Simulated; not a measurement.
# RuN: one candidate of a structure search, part 2 of 3

Where does this trial cell of RuN go when cell and atoms are let free?

DFT PBE, scalar-relativistic, plane waves, PAW.

**3. Coarse relaxation**

File input.yaml:

```yaml
crystal:
  lattice:
    - [0.0, 2.12343738, 2.12343738]
    - [2.12343738, 0.0, 2.12343738]
    - [2.12343738, 2.12343738, 0.0]
  atoms:
    - { symbol: Ru, position: [0.0, 0.0, 0.0], spin: 1.0 }
    - { symbol: "N", position: [0.5, 0.5, 0.5] }
basis:
  ecutwfc: 420
kpoints:
  mp_grid: { grid: [8, 8, 8] }
hamiltonian:
  xc: pbe
scf:
  occupations: { method: gaussian, width: 0.1 }
  lower_state_search: "off"
output:
  forces: true
  stress: true
  eigenvalues: true
  populations: true
magnetization:
  spin_polarized: true
relax:
  adjacent_minimum: "off"
  f_tol: 0.04
  max_steps: 70
  cell: { stress_tol: 0.4 }
```

Launch:

```bash
$ dft run input.yaml --threads 1 --pin off --max-ram 2560MiB --backend cpu --events-out ev --progress --plain --runs-dir out
```

Log:

```text
Warning: RAYON_NUM_THREADS=1 ignored (pool sized by the plan → 1); use --threads N
Engine: dft, x86_64-unknown-linux-gnu
Pseudopotentials: kind: paw
Pseudopotential: Ru, paw, valence charge 16, recommended cutoff 420 eV (normal), Ru.paw
Pseudopotential: N, paw, valence charge 5, recommended cutoff 420 eV (normal), N.paw
Functional definition: PBE
  parameter kappa = 0.804
  parameter beta = 0.06672455060314922
  exchange = pbe_x(kappa = kappa, mu = beta*pi^2/3)
  correlation = pbe_c(beta = beta)
Crystal: 2 atoms, lattice volume = 19.149 Å³
Basis set: ecut = 420 eV, 339 PW (Γ), exchange–correlation on 48×48×48 points (8 copies of the dense FFT grid, shifted against one another)
Bands: 15, of which v1, the nominal top of the filled ones, is band 11 counted from 1 (10 counted from 0)
Symmetry: 48 space group operations
Space group: Fm-3m (ITA 225), of the structure as read, at distance tolerance 2.7e-5 Å
Magnetic group: BNS 225.116 (UNI 1618), of the structure as read, at distance tolerance 2.7e-5 Å
k-points: 29 of 512
Non-local potential: Ru, projectors of the file, l = 0: 3, l = 1: 2, l = 2: 2, l = 3: 1
Non-local potential: N, projectors of the file, l = 0: 2, l = 1: 2, l = 2: 1
PAW form: soft (Blöchl's): semilocal exchange-correlation on the pseudo side does not see the compensation charge
PAW one-centre angular grid: Ru, 590 points (default); XC on 64 Gauss nodes
PAW one-centre angular grid: N, 110 points (default); XC on 64 Gauss nodes
Initial density: superposition of atomic densities (chi_scale 0.1, normalization cell, long waves kept (reshape's long-wave potential 0.00 eV rms))
Starting moments: Σ|m| = 1 μB on 1 of 2 sites
Initial wavefunctions: pseudopotential atomic-orbital guess
Functional: x = pbe(κ = 0.804, μ = 0.2195149727645171), c = pbe(β = 0.06672455060314922)
SCF iter   1: F=—  HF=-6261.542408 eV  |F-HF|=—  |Δ(HF+E_count)|=         —  Δρ=9.25e-2 (↑9.25e-2 ↓6.19e-2)  dr2=4.24e0  dr2_m=9.69e-2  M=0.739 μB ∫|m|=0.739 μB  β_m=0.30  ethr=3.10e-3  ⟨swp⟩=5.0  Hψ=3946  notcnv=0
preconditioner: auto → none  [metal: Δε(μ)=0.029 eV  Ē_g=12.038 eV  σ=0.100 eV  W_gap=0.16  n_scr=8 (ndim 8)  ℏωp=30.6 eV  f_vac=0.000  D(μ)=3.13/eV (n_scr^D=58)  sad-step TF]
SCF iter   2: F=—  HF=-6260.877738 eV  |F-HF|=—  |Δ(HF+E_count)|=   6.65e-1  Δρ=4.88e-2 (↑4.88e-2 ↓2.89e-2)  dr2=6.05e-1  dr2_m=4.68e-2  M=0.781 μB ∫|m|=0.781 μB  β_m=0.30  ethr=3.10e-3  ⟨swp⟩=2.2  Hψ=1629  notcnv=0  defer=11
SCF iter   3: F=—  HF=-6260.794225 eV  |F-HF|=—  |Δ(HF+E_count)|=   8.35e-2  Δρ=2.42e-2 (↑2.42e-2 ↓2.08e-2)  dr2=5.30e-2  dr2_m=2.98e-2  M=0.774 μB ∫|m|=0.774 μB  β_m=0.30  ethr=2.88e-3  ⟨swp⟩=2.1  Hψ=1205  notcnv=0  defer=11
SCF iter   4: F=—  HF=-6260.797713 eV  |F-HF|=—  |Δ(HF+E_count)|=   3.49e-3  Δρ=1.29e-2 (↑1.29e-2 ↓7.92e-3)  dr2=1.02e-2  dr2_m=1.72e-2  M=0.764 μB ∫|m|=0.764 μB  β_m=0.30  ethr=2.53e-4  ⟨swp⟩=2.1  Hψ=1481  notcnv=0  defer=11
SCF iter   5: F=—  HF=-6260.800129 eV  |F-HF|=—  |Δ(HF+E_count)|=   2.42e-3  Δρ=9.31e-3 (↑6.80e-3 ↓9.31e-3)  dr2=1.54e-3  dr2_m=1.13e-2  M=0.751 μB ∫|m|=0.751 μB  β_m=0.30  ethr=4.84e-5  ⟨swp⟩=2.1  Hψ=1143  notcnv=0  defer=11
SCF iter   6: F=—  HF=-6260.802288 eV  |F-HF|=—  |Δ(HF+E_count)|=   2.16e-3  Δρ=6.38e-3 (↑6.38e-3 ↓6.34e-3)  dr2=1.20e-5  dr2_m=7.08e-3  M=0.742 μB ∫|m|=0.742 μB  β_m=0.30  ethr=7.32e-6  ⟨swp⟩=2.4  Hψ=1264  notcnv=0  defer=10
SCF iter   7: F=—  HF=-6260.803742 eV  |F-HF|=—  |Δ(HF+E_count)|=   1.45e-3  Δρ=5.19e-3 (↑5.03e-3 ↓5.19e-3)  dr2=7.94e-6  dr2_m=4.58e-3  M=0.734 μB ∫|m|=0.734 μB  β_m=0.30  ethr=5.70e-8  ⟨swp⟩=2.4  Hψ=1541  notcnv=0  defer=9
SCF iter   8: F=—  HF=-6260.804673 eV  |F-HF|=—  |Δ(HF+E_count)|=   9.30e-4  Δρ=4.14e-3 (↑4.14e-3 ↓4.12e-3)  dr2=7.12e-7  dr2_m=3.00e-3  M=0.727 μB ∫|m|=0.727 μB  β_m=0.30  ethr=3.78e-8  ⟨swp⟩=2.0  Hψ=1507  notcnv=0  defer=9
Mixer restart at iter 8: flushing history
spin-set hold released at iteration 8 (site moments contracting): the magnetisation degrees of freedom join the quasi-Newton model from the next iteration; the mixer history was flushed
SCF iter   9: F=—  HF=-6260.805273 eV  |F-HF|=—  |Δ(HF+E_count)|=   6.00e-4  Δρ=3.43e-3 (↑3.34e-3 ↓3.43e-3)  dr2=1.52e-6  dr2_m=2.01e-3  M=0.720 μB ∫|m|=0.720 μB  β_m=0.49  ethr=3.39e-9  ⟨swp⟩=3.4  Hψ=2034  notcnv=0  defer=9
SCF iter  10: F=—  HF=-6260.806476 eV  |F-HF|=—  |Δ(HF+E_count)|=   1.20e-3  Δρ=1.58e-3 (↑1.58e-3 ↓9.15e-4)  dr2=2.04e-4  dr2_m=2.51e-4  M=0.689 μB ∫|m|=0.690 μB  β_m=0.58  ethr=3.39e-9  ⟨swp⟩=3.1  Hψ=2164  notcnv=0  defer=9
SCF iter  11: F=—  HF=-6260.806601 eV  |F-HF|=—  |Δ(HF+E_count)|=   1.25e-4  Δρ=7.87e-4 (↑7.25e-4 ↓7.87e-4)  dr2=8.32e-5  dr2_m=8.07e-5  M=0.676 μB ∫|m|=0.677 μB  β_m=0.79  ethr=3.39e-9  ⟨swp⟩=3.3  Hψ=2143  notcnv=0  defer=9
SCF iter  12: F=—  HF=-6260.806683 eV  |F-HF|=—  |Δ(HF+E_count)|=   8.14e-5  Δρ=6.60e-4 (↑6.60e-4 ↓5.45e-4)  dr2=5.37e-6  dr2_m=6.25e-5  M=0.660 μB ∫|m|=0.662 μB  β_m=0.89  ethr=3.39e-9  ⟨swp⟩=3.3  Hψ=1941  notcnv=0  defer=9
SCF iter  13: F=—  HF=-6260.806816 eV  |F-HF|=—  |Δ(HF+E_count)|=   1.33e-4  Δρ=4.01e-4 (↑3.76e-4 ↓4.01e-4)  dr2=6.57e-6  dr2_m=2.49e-5  M=0.625 μB ∫|m|=0.627 μB  β_m=0.67  ethr=3.39e-9  ⟨swp⟩=3.0  Hψ=2117  notcnv=0  defer=9
SCF iter  14: F=—  HF=-6260.806881 eV  |F-HF|=—  |Δ(HF+E_count)|=   6.51e-5  Δρ=2.32e-4 (↑2.32e-4 ↓1.57e-4)  dr2=1.77e-6  dr2_m=6.43e-6  M=0.593 μB ∫|m|=0.595 μB  β_m=0.77  ethr=3.39e-9  ⟨swp⟩=3.0  Hψ=2110  notcnv=0  defer=9
SCF iter  15: F=—  HF=-6260.806909 eV  |F-HF|=—  |Δ(HF+E_count)|=   2.80e-5  Δρ=1.05e-4 (↑1.01e-4 ↓1.05e-4)  dr2=4.99e-7  dr2_m=1.74e-6  M=0.565 μB ∫|m|=0.567 μB  β_m=0.78  ethr=3.39e-9  ⟨swp⟩=3.1  Hψ=2108  notcnv=0  defer=8
SCF iter  16: F=—  HF=-6260.806921 eV  |F-HF|=—  |Δ(HF+E_count)|=   1.22e-5  Δρ=7.27e-5 (↑6.26e-5 ↓7.27e-5)  dr2=2.62e-7  dr2_m=7.23e-7  M=0.543 μB ∫|m|=0.546 μB  β_m=0.68  ethr=2.38e-9  ⟨swp⟩=3.1  Hψ=2060  notcnv=0  defer=8
SCF iter  17: F=—  HF=-6260.806932 eV  |F-HF|=—  |Δ(HF+E_count)|=   1.02e-5  Δρ=6.44e-5 (↑4.23e-5 ↓6.44e-5)  dr2=1.74e-7  dr2_m=4.25e-7  M=0.516 μB ∫|m|=0.519 μB  β_m=0.54  ethr=1.25e-9  ⟨swp⟩=3.0  Hψ=2122  notcnv=0  defer=8
SCF iter  18: F=—  HF=-6260.806921 eV  |F-HF|=—  |Δ(HF+E_count)|=   1.09e-5  Δρ=8.53e-5 (↑6.46e-5 ↓8.53e-5)  dr2=3.67e-7  dr2_m=8.58e-7  M=0.545 μB ∫|m|=0.547 μB  β_m=0.82  ethr=8.27e-10  ⟨swp⟩=3.0  Hψ=2141  notcnv=0  defer=8
SCF iter  19: F=—  HF=-6260.806935 eV  |F-HF|=—  |Δ(HF+E_count)|=   1.43e-5  Δρ=5.34e-5 (↑4.18e-5 ↓5.34e-5)  dr2=8.95e-8  dr2_m=3.66e-7  M=0.506 μB ∫|m|=0.508 μB  β_m=0.91  ethr=4.76e-10  ⟨swp⟩=4.1  Hψ=4946  notcnv=0
SCF iter  20: F=—  HF=-6260.806941 eV  |F-HF|=—  |Δ(HF+E_count)|=   6.41e-6  Δρ=5.97e-5 (↑4.83e-5 ↓5.97e-5)  dr2=2.49e-7  dr2_m=4.42e-7  M=0.487 μB ∫|m|=0.489 μB  β_m=0.33  ethr=4.26e-10  ⟨swp⟩=7.0  Hψ=4459  notcnv=0
SCF iter  21: F=—  HF=-6260.806950 eV  |F-HF|=—  |Δ(HF+E_count)|=   8.37e-6  Δρ=7.69e-5 (↑4.39e-5 ↓7.69e-5)  dr2=3.34e-7  dr2_m=5.23e-7  M=0.463 μB ∫|m|=0.466 μB  β_m=0.59  ethr=4.26e-10  ⟨swp⟩=3.0  Hψ=2152  notcnv=0
SCF iter  22: F=—  HF=-6260.806951 eV  |F-HF|=—  |Δ(HF+E_count)|=   1.51e-6  Δρ=1.23e-4 (↑3.45e-5 ↓1.23e-4)  dr2=9.55e-7  dr2_m=8.55e-7  M=0.458 μB ∫|m|=0.461 μB  β_m=0.31  ethr=4.26e-10  ⟨swp⟩=2.1  Hψ=1526  notcnv=0
SCF iter  23: F=—  HF=-6260.806958 eV  |F-HF|=—  |Δ(HF+E_count)|=   6.35e-6  Δρ=1.36e-4 (↑2.68e-5 ↓1.36e-4)  dr2=1.19e-6  dr2_m=9.58e-7  M=0.441 μB ∫|m|=0.444 μB  β_m=0.38  ethr=4.26e-10  ⟨swp⟩=3.0  Hψ=2130  notcnv=0
SCF iter  24: F=—  HF=-6260.806949 eV  |F-HF|=—  |Δ(HF+E_count)|=   8.67e-6  Δρ=8.55e-5 (↑4.27e-5 ↓8.55e-5)  dr2=4.34e-7  dr2_m=5.85e-7  M=0.465 μB ∫|m|=0.468 μB  β_m=0.13  ethr=4.26e-10  ⟨swp⟩=3.0  Hψ=2136  notcnv=0
SCF iter  25: F=—  HF=-6260.806944 eV  |F-HF|=—  |Δ(HF+E_count)|=   4.76e-6  Δρ=1.17e-4 (↑3.15e-5 ↓1.17e-4)  dr2=9.20e-7  dr2_m=7.19e-7  M=0.478 μB ∫|m|=0.481 μB  β_m=0.15  ethr=4.26e-10  ⟨swp⟩=3.1  Hψ=2132  notcnv=0
SCF iter  26: F=—  HF=-6260.806956 eV  |F-HF|=—  |Δ(HF+E_count)|=   1.17e-5  Δρ=1.21e-4 (↑2.89e-5 ↓1.21e-4)  dr2=8.80e-7  dr2_m=8.37e-7  M=0.446 μB ∫|m|=0.449 μB  β_m=0.30  ethr=4.26e-10  ⟨swp⟩=3.2  Hψ=2156  notcnv=0
SCF iter  27: F=—  HF=-6260.806957 eV  |F-HF|=—  |Δ(HF+E_count)|=   1.59e-6  Δρ=1.01e-4 (↑7.52e-5 ↓1.01e-4)  dr2=5.35e-7  dr2_m=8.37e-7  M=0.442 μB ∫|m|=0.445 μB  β_m=0.15  ethr=4.26e-10  ⟨swp⟩=3.2  Hψ=1985  notcnv=0
SCF iter  28: F=—  HF=-6260.806965 eV  |F-HF|=—  |Δ(HF+E_count)|=   7.30e-6  Δρ=6.03e-5 (↑4.29e-5 ↓6.03e-5)  dr2=2.61e-7  dr2_m=1.69e-7  M=0.417 μB ∫|m|=0.420 μB  β_m=0.35  ethr=4.26e-10  ⟨swp⟩=3.0  Hψ=2142  notcnv=0
SCF iter  29: F=—  HF=-6260.806943 eV  |F-HF|=—  |Δ(HF+E_count)|=   2.15e-5  Δρ=2.17e-4 (↑2.17e-4 ↓1.99e-4)  dr2=2.48e-7  dr2_m=7.32e-6  M=0.365 μB ∫|m|=0.368 μB  β_m=0.82  ethr=4.26e-10  ⟨swp⟩=4.3  Hψ=2494  notcnv=0  recentre
SCF iter  30: F=—  HF=-6260.806960 eV  |F-HF|=—  |Δ(HF+E_count)|=   1.67e-5  Δρ=5.53e-5 (↑5.53e-5 ↓4.78e-5)  dr2=4.43e-8  dr2_m=4.32e-7  M=0.435 μB ∫|m|=0.438 μB  β_m=0.67  ethr=4.26e-10  ⟨swp⟩=3.8  Hψ=5105  notcnv=0
SCF iter  31: F=—  HF=-6260.806959 eV  |F-HF|=—  |Δ(HF+E_count)|=   1.09e-6  Δρ=5.71e-5 (↑5.71e-5 ↓5.22e-5)  dr2=2.67e-8  dr2_m=4.90e-7  M=0.439 μB ∫|m|=0.442 μB  β_m=0.62  ethr=2.11e-10  ⟨swp⟩=5.0  Hψ=3894  notcnv=0
SCF iter  32: F=—  HF=-6260.806964 eV  |F-HF|=—  |Δ(HF+E_count)|=   5.62e-6  Δρ=3.43e-5 (↑3.43e-5 ↓2.88e-5)  dr2=9.73e-9  dr2_m=1.69e-7  M=0.419 μB ∫|m|=0.422 μB  β_m=0.55  ethr=1.27e-10  ⟨swp⟩=7.0  Hψ=4433  notcnv=0
SCF iter  33: F=—  HF=-6260.806965 eV  |F-HF|=—  |Δ(HF+E_count)|=   9.96e-7  Δρ=2.93e-5 (↑2.93e-5 ↓2.69e-5)  dr2=8.70e-9  dr2_m=1.28e-7  M=0.396 μB ∫|m|=0.399 μB  β_m=0.43  ethr=4.63e-11  ⟨swp⟩=7.1  Hψ=4519  notcnv=0
iter 34 did not close the SCF: its close was put off for a magnetic moment that had not settled (scf_convergence_deferred on its scf_iter line)
SCF iter  34: F=-6260.806966 eV  HF=-6260.806966 eV  |F-HF|=4.95e-9  |Δ(HF+E_count)|=   6.50e-7  Δρ=9.31e-6 (↑9.31e-6 ↓8.79e-6)  dr2=9.75e-10  dr2_m=1.31e-8  M=0.402 μB ∫|m|=0.404 μB  β_m=0.52  ethr=4.14e-11  ⟨swp⟩=5.6  Hψ=3979  notcnv=0
iter 35 did not close the SCF: its close was put off for a magnetic moment that had not settled (scf_convergence_deferred on its scf_iter line)
SCF iter  35: F=-6260.806966 eV  HF=-6260.806966 eV  |F-HF|=1.35e-10  |Δ(HF+E_count)|=   8.00e-8  Δρ=1.69e-6 (↑1.69e-6 ↓1.47e-6)  dr2=5.38e-11  dr2_m=4.04e-10  M=0.404 μB ∫|m|=0.407 μB  β_m=0.35  ethr=4.64e-12  ⟨swp⟩=1.1  Hψ=3334  notcnv=0
SCF iter  36: F=-6260.806966 eV  HF=-6260.806966 eV  |F-HF|=6.37e-12  |Δ(HF+E_count)|=   2.40e-9  Δρ=3.98e-7 (↑3.77e-7 ↓3.98e-7)  dr2=4.91e-12  dr2_m=2.36e-11  M=0.404 μB ∫|m|=0.407 μB  ethr=1.00e-12  ⟨swp⟩=1.0  Hψ=3188  notcnv=0
SCF 1 converged in 36 iterations: F = -6260.806966 eV  dr2 = 4.91e-12
relax step   1: F+E_penalty+E_count = -6260.80696621 eV  Δ(F+E_penalty+E_count) = +0.000e0 eV  max|allowed force component| = 5.719e-30 eV/Å  Δτ_max = 0.0000 Å  P = +13.735 GPa  Ω = 19.149 Å³  (36 SCF iters, dr2 threshold 1.00e-7 eV, accepted)
[... 23 lines left out ...]
relax step   2: F+E_penalty+E_count = -6260.84176402 eV  Δ(F+E_penalty+E_count) = -3.480e-2 eV  max|allowed force component| = 2.695e-30 eV/Å  Δτ_max = 0.0000 Å  P = +1.847 GPa  Ω = 19.912 Å³  energy of the carried Pulay correction = -2.510e-3 eV  (15 SCF iters, dr2 threshold 2.00e-7 eV, accepted)
[... 17 lines left out ...]
relax step   3: F+E_penalty+E_count = -6260.84220197 eV  Δ(F+E_penalty+E_count) = -4.380e-4 eV  max|allowed force component| = 4.076e-30 eV/Å  Δτ_max = 0.0000 Å  P = +0.302 GPa  Ω = 20.036 Å³  energy of the carried Pulay correction = -2.909e-3 eV  (11 SCF iters, dr2 threshold 2.00e-7 eV, accepted)
[... 11 lines left out ...]
relax step   4: F+E_penalty+E_count = -6260.84559883 eV  Δ(F+E_penalty+E_count) = -3.397e-3 eV  max|allowed force component| = 3.287e-30 eV/Å  Δτ_max = 0.0000 Å  P = +0.517 GPa  Ω = 20.036 Å³  stress off target by 5.17e-1 GPa  SCF on the basis re-selected at this cell (its energy is not comparable with the rows above)  (7 SCF iters)
[... 16 lines left out ...]
relax step   5: F+E_penalty+E_count = -6260.84552840 eV  Δ(F+E_penalty+E_count) = +7.043e-5 eV  max|allowed force component| = 2.367e-30 eV/Å  Δτ_max = 0.0000 Å  P = -0.033 GPa  Ω = 20.078 Å³  energy of the carried Pulay correction = -1.342e-4 eV  (9 SCF iters, dr2 threshold 2.00e-7 eV, accepted)
[... 6 lines left out ...]
relax step   6: F+E_penalty+E_count = -6260.84564974 eV  Δ(F+E_penalty+E_count) = -1.213e-4 eV  max|allowed force component| = 4.273e-30 eV/Å  Δτ_max = 0.0000 Å  P = -0.030 GPa  Ω = 20.078 Å³  stress off target by 3.00e-2 GPa  SCF on the basis re-selected at this cell (its energy is not comparable with the rows above)  (3 SCF iters)
basis re-selected at this cell: Δ(F+E_penalty+E_count) = -1.213e-4 eV, ΔP = +0.003 GPa vs the last step (what re-selecting the basis moved, of the pressure what is left beyond the Pulay correction that the steps carried, after the strain that the cell walked since its last selection, with what the two solves' SCF thresholds leave and, on support functions, any second-order correction that the steps lacked; it is no measure of the basis error at this ecutwfc). This SCF's stress stands 3.00e-2 GPa from its target on what of the cell is left free (relax.cell.stress_tol is 4.00e-1 GPa) and its largest allowed force component is 4.27e-30 eV/Å (relax.f_tol is 4.00e-2 eV/Å): within both
SCF converged after 3 iterations
Magnetization: 0.9864 μB (10.9932 up, 10.0068 down)
Absolute magnetization: 0.9879 μB (∫|ρ↑−ρ↓|, with the PAW one-centre terms)
Spin contamination: 0.0037 ħ² per cell (⟨S²⟩ above its minimum at these occupations)
Per-site moments (μB) at R_I (Å): [(0.680344370087202, 0.8898563992789948), (0.14331848140323847, 0.8898563992789948)]
Free energy (F): -6260.845650 eV
Harris-Foulkes:  -6260.845650 eV  (|F-HF|=8.15e-10)
Internal energy: -6260.831727 eV  (E = F + TS)
E sigma→0 (E₀):  -6260.838689 eV
Entropy (-TS):   -0.013922 eV (-6.961 meV/atom)
Fermi energy:    19.923428 eV
--- Per-component energies (eV) ---
  E_band       = -61.878646
  E_kinetic    = 643.632854
  E_local      = -1493.582177  (includes V_loc(G=0)·N_el)
  E_nonlocal   = 392.393539
  E_hartree    = 475.453200
  E_xc         = -249.009777
  E_vxc        = -313.523393  (∫ρ·V_xc dr)
  E_paw        = -3588.807183  (= ΣΔE_a)
  E_vpaw       = -241.706328  (= ΣTr[D̂ρ^β])
  E_aug_tail   = -0.000111  (compensation charges beyond the density's cutoff)
  E_ewald      = -2440.912072
  E_smearing   = -0.013922  (= −TS)
  E_closure    = -0.000000  (closes the sum)
  Σ components = -6260.845650   (vs F -6260.845650, Δ=0.00e0)
--- Forces (eV/Å), atoms counted from 1 ---
  atom   1  Ru    -0.00000000     0.00000000     0.00000000
  atom   2  N      0.00000000    -0.00000000    -0.00000000
  max |Σ_I F_I| component: 4.21e-30 eV/Å
--- Stress (GPa, compression-positive) ---
       -0.030020      -0.000000       0.000000
       -0.000000      -0.030020       0.000000
        0.000000       0.000000      -0.030020
  P = ⅓ Tr σ = -0.0300 GPa (-0.300 kbar)
--- Band table (eV; the first three rows and the last of 58) ---
  k-point 0 ↑: bands = ["-53.5924", "-23.4871", "-23.4871", "-23.4871", "2.5148", "16.6468", "16.6468", "16.6468", "17.4297", "17.4297", "17.4297", "17.8095", "17.8095", "23.9340", "32.3648"]
  k-point 1 ↑: bands = ["-53.5871", "-23.5371", "-23.4926", "-23.4926", "2.7907", "15.3628", "15.6270", "15.6270", "17.0557", "17.0557", "17.9611", "19.7483", "19.7483", "24.7759", "32.7637"]
  k-point 2 ↑: bands = ["-53.5743", "-23.6565", "-23.5059", "-23.5059", "3.5223", "13.3951", "14.2181", "14.2181", "17.7330", "17.7330", "18.6233", "21.9182", "21.9182", "26.1935", "32.5363"]
  k-point 28 ↓: bands = ["-52.9402", "-23.0635", "-23.0635", "-22.9774", "4.4153", "13.7021", "14.0205", "14.0205", "19.3549", "19.3549", "20.4312", "21.1518", "22.2665", "31.3285", "31.9506"]
--- Relaxed structure (4 steps of the walk, 4 accepted, 2 SCFs on fresh bases) ---
  F+E_penalty+E_count = -6260.84564974 eV   max|allowed force component| = 4.273e-30 eV/Å   (the final SCF, on the basis selected at the relaxed cell)
  cell:  # Å, volume = 20.0779 Å³
    - [6.020898593558267e-35, 2.157227634615745, 2.157227634615745]
    - [2.157227634615745, -1.4063027772821795e-33, 2.157227634615745]
    - [2.157227634615745, 2.157227634615745, 8.43920992948333e-35]
  atoms:
    - { symbol: Ru, position: [-2.598139635203452e-36, 9.44778049162259e-37, 7.558224393326575e-36] }
    - { symbol: N, position: [0.5, 0.5, 0.5] }
--- Löwdin populations: 2 sites ---
  site symbol       q [e]    m [muB]
     0     Ru     15.2724     0.8144
     1      N      5.6677     0.1728
  spilling = 0.002853 (of n_electrons = 21.000000)
```

Run time: 6.9 s. Hardware: 1 thread of Intel Xeon 6975P-C (Granite Rapids), shared host; peak memory 0.3 GiB.

Step by step:

| step | energy from step 1 (eV/cell) | largest force component (eV/Å) | pressure (GPa) | volume (Å³) |
| --- | --- | --- | --- | --- |
| 1 | 0.0000 | 0.0000 | 13.73 | 19.15 |
| 2 | -0.0348 | 0.0000 | 1.85 | 19.91 |
| 3 | -0.0352 | 0.0000 | 0.30 | 20.04 |
| 4 | -0.0386 | 0.0000 | 0.52 | 20.04 |
| 5 | -0.0386 | 0.0000 | -0.03 | 20.08 |
| 6 | -0.0387 | 0.0000 | -0.03 | 20.08 |

Step 1 is the start. Steps 4, 6 each repeat the geometry before them on a plane-wave basis chosen anew, so the energy can jump there without any move.

Lengths and angles in the start's conventional setting:

|  | before | after | change |
| --- | --- | --- | --- |
| a (Å) | 4.247 | 4.314 | +1.6 % |
| b (Å) | 4.247 | 4.314 | +1.6 % |
| c (Å) | 4.247 | 4.314 | +1.6 % |
| volume (Å³/atom) | 9.57 | 10.04 | +4.9 % |
| shortest distance (Å) | 2.123 | 2.157 | +1.6 % |
| space group (0.01 Å) | Fm-3m | Fm-3m | same |

The run keeps the 48 symmetry operations of the start, so it could not have lowered the symmetry.

Per atom:

```csv
atom,moment in the atom's sphere (μB),Löwdin electrons
Ru1,0.68,15.27
N2,0.14,5.67
```

(Part 2 of 3 ends here.)
